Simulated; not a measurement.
**Equation of state of niobium, diamond**

All numbers below come from an electronic-structure code, DFT, r2SCAN, plane waves (500 eV) with PAW, scalar-relativistic. The PAW files were generated under PBE, with cores re-solved for the functional.

The cell is scaled uniformly from the relaxed one, with fractional coordinates and shape fixed. Energies are extrapolated to zero smearing, pressures are those at the given smearing. Magnetic state: spin not included.

```csv
V (Å³/atom),E − E₀ (meV/atom),P (GPa)
22.143,92.3,11.37
23.150,36.2,6.74
24.156,7.5,2.98
25.163,0.2,-0.01
26.169,9.8,-2.42
27.176,33.1,-4.38
28.183,67.6,-5.96
```

Question: Fit a third-order Birch-Murnaghan equation.

Answer: V₀ = 25.06 Å³/atom, B₀ = 69 GPa, B₀′ = 4.7.

Run times: 7 timed runs behind this (r2SCAN equation of state) took 7.4 to 11 s of wall time each (median 9.6 s), on one thread of Intel Xeon Platinum 8259CL (Skylake/Cascade Lake). Shared hosts; development build.
